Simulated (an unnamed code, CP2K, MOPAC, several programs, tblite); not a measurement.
**Cs2AgSbBr6 (elpasolite) from semi-empirical methods to plane-wave DFT**

Cs2AgSbBr6 in the elpasolite structure, relaxed with r2SCAN in the unnamed code, was computed with several methods. It is cubic, Fm-3m (No. 225); conventional cell a = 11.242 Å, 35.52 Å³ an atom. Cs has 12 Br at 3.97 Å; Ag has 6 Br at 2.82 Å; Sb has 6 Br at 2.80 Å; Br has 1 Sb at 2.80 Å and 1 Ag at 2.82 Å and 4 Cs at 3.97 Å. The cell comes from a prototype generator: it can be a known phase or a hypothetical one. Spin polarisation is off.

Space group Fm-3m (No. 225). a = 11.242 Å, b = 11.242 Å, c = 11.242 Å, α = 90.00°, β = 90.00°, γ = 90.00°

| atom | site | symmetry | x | y | z |
| --- | --- | --- | --- | --- | --- |
| Cs | 8c | -43m | 0.2500 | 0.7500 | 0.7500 |
| Ag | 4a | m-3m | 0.0000 | 0.0000 | 0.0000 |
| Sb | 4b | m-3m | 0.5000 | 0.0000 | 0.0000 |
| Br | 24e | 4m.m | 0.7495 | 0.0000 | 0.0000 |

Gaps and times are for a single point on this cell; volume and bulk modulus come from each method's own relaxation or energy curve at fixed shape, which is too stiff where a cell has free coordinates or axes. Times are rough, from shared hosts (Arm Neoverse V2), and each method has its own mesh and cell size. A double dagger marks a value from a curve with shape and coordinates held. GFN1-xTB (tblite): levels, charges or heat of formation failed a check of plausibility, so no values are given. A star marks a curve whose lowest point is an end point. PM6 (MOPAC), PM7 (MOPAC), GFN1-xTB (tblite), GFN2-xTB (tblite) treat a cluster of cells at its zone centre, which samples few k points: where these miss a band edge, the gap comes out too large for that reason alone. Gaps from k meshes are read at a limited set of points (mesh, symmetry points, PBE's band edges), so each method's own least gap may be somewhat smaller. xTB and the PM methods were fitted mostly to molecules, and can miss a solid's gap by electronvolts. Minimal bases can be far off for gaps. d marks a direct gap, i an indirect one (no mark: not told apart), a dash a value that wasn't computed or didn't pass its checks.

```json
{"method": "GFN1-xTB (tblite)", "kind": "tight binding", "gap (eV)": "–", "own volume (Å³/atom)": "–", "bulk modulus (GPa)": "–", "atoms computed": "40", "processor time": "–"}
{"method": "GFN2-xTB (tblite)", "kind": "tight binding", "gap (eV)": "1.56", "own volume (Å³/atom)": "38.75*‡", "bulk modulus (GPa)": "16*‡", "atoms computed": "40", "processor time": "–"}
{"method": "PM7 (MOPAC)", "kind": "semi-empirical", "gap (eV)": "6.16", "own volume (Å³/atom)": "–", "bulk modulus (GPa)": "–", "atoms computed": "40", "processor time": "–"}
{"method": "light PBE (260 eV and a coarse mesh)", "kind": "light plane-wave", "gap (eV)": "0.85 i", "own volume (Å³/atom)": "–", "bulk modulus (GPa)": "–", "atoms computed": "10", "processor time": "5 s"}
{"method": "PM6 (MOPAC)", "kind": "semi-empirical", "gap (eV)": "5.74", "own volume (Å³/atom)": "–", "bulk modulus (GPa)": "–", "atoms computed": "40", "processor time": "–"}
{"method": "PBE", "kind": "semilocal", "gap (eV)": "0.82 i", "own volume (Å³/atom)": "36.70", "bulk modulus (GPa)": "24‡", "atoms computed": "10", "processor time": "17 s"}
{"method": "PBE/SZV (CP2K)", "kind": "small basis", "gap (eV)": "0.59 i", "own volume (Å³/atom)": "–", "bulk modulus (GPa)": "–", "atoms computed": "10", "processor time": "–"}
{"method": "r2SCAN", "kind": "semilocal", "gap (eV)": "1.13 i", "own volume (Å³/atom)": "35.52", "bulk modulus (GPa)": "28‡", "atoms computed": "10", "processor time": "34 s"}
{"method": "PBE/DZVP (CP2K)", "kind": "small basis", "gap (eV)": "0.87 i", "own volume (Å³/atom)": "37.26‡", "bulk modulus (GPa)": "24‡", "atoms computed": "10", "processor time": "–"}
```

Against r2SCAN (1.13 eV) and with closed or daggered gaps left aside, the nearest gap at the points sampled is that of PBE/DZVP (CP2K) (-0.26 eV) and the farthest that of PM7 (MOPAC) (+5.03 eV). r2SCAN is only a yardstick of convenience: semilocal gaps usually lie below measured ones, which GLLB-SC and hybrids aim to mend.

Volumes against r2SCAN's: PBE +3.3 %.

Runs without a result: GLLB-SC (GPAW) (single point, out of time).

No spin-orbit coupling is included; it can move band edges with weight on the heavy atoms by tenths of an eV.
